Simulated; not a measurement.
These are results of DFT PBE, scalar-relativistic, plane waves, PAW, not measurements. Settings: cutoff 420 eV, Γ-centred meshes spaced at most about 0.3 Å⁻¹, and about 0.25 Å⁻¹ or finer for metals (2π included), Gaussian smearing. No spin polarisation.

All energies are static (0 K, no zero-point motion).

Compare these two cells of Sc5SbSe2, each relaxed at this level.

A.

Space group I4/mcm (No. 140). a = 7.266 Å, b = 7.266 Å, c = 12.634 Å, α = 90.00°, β = 90.00°, γ = 90.00°
```csv
atom,site,symmetry,x,y,z
Sc,4c,4/m..,0.0000,0.0000,0.0000
Sc,16l,..m,0.3502,0.1498,0.1491
Sb,4a,422,0.5000,0.5000,0.2500
Se,8h,m.2m,0.3447,0.8447,0.0000
```

B.

Space group Cmcm (No. 63). a = 14.226 Å, b = 8.173 Å, c = 5.670 Å, α = 90.00°, β = 90.00°, γ = 90.00°
```tsv
atom	site	symmetry	x	y	z
Sc	8g	..m	0.8684	0.1266	0.7500
Sc	4c	m2m	0.0000	0.7604	0.7500
Sc	8e	2..	0.8279	0.5000	0.0000
Sb	4c	m2m	0.0000	0.3872	0.7500
Se	8g	..m	0.8093	0.8078	0.7500
```

Question: Which would you expect to be lower, and how large is the difference?

Answer: A is lower, by 40 meV/atom. A has space group I4/mcm (No. 140), 20.8 Å³/atom and no gap on its mesh; B has space group Cmcm (No. 63), 20.6 Å³/atom and no gap. In A, Sc on a site of symmetry 4/m has 4 Se at 2.75 Å, 2 Sb at 3.16 Å and 8 Sc at 3.35 Å; around Sb lie 10 Sc at 3.05–3.16 Å; around Se lie 8 Sc at 2.75–2.91 Å and 1 Se at 3.19 Å; 1 more site not described. In B, Sc on a site of symmetry m is surrounded by 1 Se at 2.74 Å, 1 Sb at 2.84 Å, 3 Se at 2.93–3.00 Å and 9 Sc at 3.30–3.53 Å; around Sb lie 9 Sc at 2.84–3.08 Å and 2 Sb at 3.38 Å; around Se lie 9 Sc at 2.74–3.00 Å and 2 Se at 3.43 Å; 2 more sites not described. Both come from invented guesses.

Spin–orbit coupling, which can matter for Sb, is left out. Cells relaxed within their symmetry can be saddle points.
